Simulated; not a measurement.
A trial structure of MgGa2O2 was built thus: species swapped into a database cell of Na2NiO2 (Immm, No. 71), with Ga on the Na sites and Mg on the Ni sites. The dimensions are guesses.

```
Mg Ga O
1.0
    -1.45597    2.30907    4.89515
     1.45597   -2.30907    4.89515
     1.45597    2.30907   -4.89515
Mg Ga O
1 2 2
Cartesian
  0.0000 0.0000 0.0000
  0.0000 0.0000 3.1441
  0.0000 0.0000 6.6462
  1.4560 0.0000 1.2804
  0.0000 2.3091 3.6147
```

Computed with DFT PBE, scalar-relativistic, plane waves, PAW. Cutoff 420 eV, Gaussian smearing, Γ-centred meshes. Cell and atoms relax first on a coarse mesh, the cell is then made exact in the group found at 0.06 to 0.08 Å, and last on a converged mesh; the steps can't lower the symmetry of their start. No spin polarisation.

A guess keeps its type if space group and coordination stay and the shape of the cell changes little (axis ratios within about 15 %, angles within 6°); the volume may change.

Task: Does it keep its structure type, or change into something else?

Result: It doesn't keep its type. The symmetry stays Immm (No. 71). The volume per atom grows by 58.3 %, from 13.2 to 20.8 Å³. The shortest distance goes from 1.94 Å (Mg–O) to 2.02 Å (Mg–O). Counting neighbours within 15 % of an atom's shortest distance, the start has Ga 4, Mg 4, O 2 and the end Ga 2, Mg 4, O 4. In detail, at the end around Mg lie 4 O at 2.02 Å; Ga has 2 O at 2.10 Å; O has 2 Mg at 2.02 Å and 2 Ga at 2.10 Å.

```
Mg Ga O
1.0
    -1.44456    3.49524    5.16026
     1.44456   -3.49524    5.16026
     1.44456    3.49524   -5.16026
Mg Ga O
1 2 2
Direct
  0.00000 0.00000 0.00000
  0.28412 0.28412 0.00000
  0.71588 0.71588 0.00000
  0.13650 0.63650 0.50000
  0.86350 0.36350 0.50000
```

The zero of energy is the elements' standard structures at the same level (O₂ as a molecule); no fitted shifts are applied.

Task: At what energy does it end?

Result: −1.225 eV/atom.

The last run used a 14×14×14 mesh for its 5-atom cell and Gaussian smearing of 0.02 eV. Weakly bound directions are ill-defined at this level, which has no dispersion term. Symmetry constrained the relaxation, so the result can be a saddle point. Another cell of the same search, in P-3m1, lies 251 meV/atom lower, so this cell isn't the stable form at this level.

Timing: 4 of the runs behind this (PBE cell relaxation; inputs of 5 atoms) took 47 s to 15 min of wall time each, on one thread of Arm Neoverse V2. Launch command: `dft run input.yaml --threads 1 --pin off --max-ram 2560MiB --backend cpu --events-out ev --progress --plain --runs-dir out`. The hosts were shared with other jobs. The program was a development build.
